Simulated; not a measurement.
A series in volume per atom on TiSi

All results are calculated. Periodic Kohn-Sham DFT of a crystal at fixed atoms; pressure and stress are positive in compression; the energy is the free energy less that of spherical unpolarised free atoms; site moments are those in the method's own spheres, positive along +z.

Cell of the first row (space group F-43m, No. 216):
```
TiSi
1.0
      0.0000     2.8463     2.8463
      2.8463     0.0000     2.8463
      2.8463     2.8463     0.0000
Ti Si
1 1
Direct
  0.00000 0.00000 0.00000
  0.25000 0.25000 0.25000
```

Settings of every row: method frozen-core PAW; functional PBE; relativity scalar; k mesh 12x12x12; filling fermi-dirac; smearing width 0.05 eV; wave cutoff 420 eV; paw set soft_2.

Atom start moment: 0 on all atoms.

Limits: small gap, it may come from the mesh; the cell comes from a prototype or a list of computed structures and needn't be the stable phase.

| row | volume per atom (Å³) | pressure (GPa) |
| --- | --- | --- |
| 1 | 23.06 | 3.478 |
| 2 | 23.667 | 1.662 |
| 3 | 24.274 | ? |
| 4 | 24.88 | -1.424 |
| 5 | 25.487 | -2.727 |

Question: what pressure should row 3 give?

Worked fit of pressure. Take u = (V_r/V)^(2/3) − 1 with V_r = 24.273 Å³ an atom, which is twice the finite (Eulerian) strain; such expansions in the strain, on which the Birch-Murnaghan equation of state is built, carry the rest volume and the bulk modulus. The shown rows have u = 0.03477, 0.017, -0.01633, -0.03201. Least squares give pressure = 0.0351 + 92.405 × u + 190.54 × u² GPa; a straight line predicts inner rows, each left out in turn, worse (root mean square 0.12 against 0.0024 GPa). The rows lie off it by 0.000, 0.001, -0.001, 0.001. The pressure vanishes at u = -0.0004, or V = 24.29 Å³ an atom, and there the bulk modulus at fixed shape and fractions is B = −V dP/dV = (2/3)(1 + u) dP/du = 61.5 GPa. The withheld row has u = -3e-05, so the fit gives 0.0351 + 92.405 × (-3e-05) + 190.54 × (-3e-05)² = 0.032 GPa.

The calculation gave 0.034 GPa. The fit lies 0.002 GPa (5.9 % of the value, 0.032 % of the column's range) below it; its largest miss of a shown row is 0.001 GPa.

Timing: 5 timed runs behind this (inputs of 2 atoms) needed 4.9 to 34 s of wall time each (median 6.1 s), on one thread of Arm Neoverse V1. Launch command: `dft run input.yaml --threads 1 --pin off --max-ram 2048MiB --backend cpu --events-out ev --progress --plain --runs-dir out`. The hosts were shared, and the program was a development build.
